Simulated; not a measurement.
Computed properties of PdS2 (2H monolayer)

All numbers come from an electronic-structure code. No magnetic order and no zero-point or thermal motion; the cell was built from a prototype and may be hypothetical.

The cell is a free-standing 2H monolayer of PdS2; cell and atoms were relaxed with r2SCAN. In-plane lattice: a = 3.885 Å, b = 3.885 Å, γ = 120.0°; thickness between the outer nuclei 2.07 Å. Pd has 6 S at 2.47 Å; S has 1 S at 2.07 Å and 3 Pd at 2.47 Å.

Relaxed lattice by functional, symmetry kept:
```csv
functional,k mesh,a (Å),thickness (Å)
PBE,12×12×1,3.909,2.08
r2SCAN,12×12×1,3.885,2.07
PBEsol,12×12×1,3.828,2.08
LDA,12×12×1,3.788,2.07
HSE06,6×6×1,3.877,2.05
```

Gaps on the r2SCAN cell, each the least over its mesh and the special points:
```json
{"level": "LDA", "k mesh": "12×12×1", "gap (eV)": "0", "kind": "–", "edges": "–", "least direct gap (eV)": "–"}
{"level": "PBE", "k mesh": "12×12×1", "gap (eV)": "0", "kind": "–", "edges": "–", "least direct gap (eV)": "–"}
{"level": "PBE+SOC", "k mesh": "12×12×1", "gap (eV)": "0.03", "kind": "direct", "edges": "Γ", "least direct gap (eV)": "0.03"}
{"level": "r2SCAN", "k mesh": "12×12×1", "gap (eV)": "0", "kind": "–", "edges": "–", "least direct gap (eV)": "–"}
```
All runs use a smearing of 0.02 eV.
Wave cutoffs: 420 eV, 500 eV (r2SCAN).

r2SCAN gives a gap of zero: filled and empty bands touch at Γ. The PBE+SOC gap is direct at Γ: 0.03 eV. (This is within a few times the smearing of 0.02 eV, so the filling near the edges can be smeared.)

The levels disagree on the kind of gap: direct with PBE+SOC; zero gap with LDA, PBE, r2SCAN.

Only the levels marked +SOC include spin-orbit coupling.

Gaps or overlaps of about a tenth of an eV are at the limit of these meshes: between the points read a gap can be smaller or closed.

The meshes of the hybrids are coarse, so their gaps aren't converged to the digits shown.

Time and hardware: 9 timed runs behind this (inputs of 3 atoms) needed 4.8 to 54 s of wall time each (median 7.6 s), on 2 threads of AMD EPYC 7R13 (Zen 3), plus one NVIDIA H100 GPU for 6 of the runs. For example: LDA relaxation, 4.8 s on one NVIDIA H100 GPU, with 2 threads; PBEsol relaxation, 7.4 s on one NVIDIA H100 GPU, with 2 threads; PBE relaxation, 14 s on one NVIDIA H100 GPU, with 2 threads; HSE06 relaxation, 54 s on one NVIDIA H100 GPU, with 2 threads. The times give a sense of scale, and aren't a controlled comparison. The hosts were shared, so the times are rough. The program was a development build.
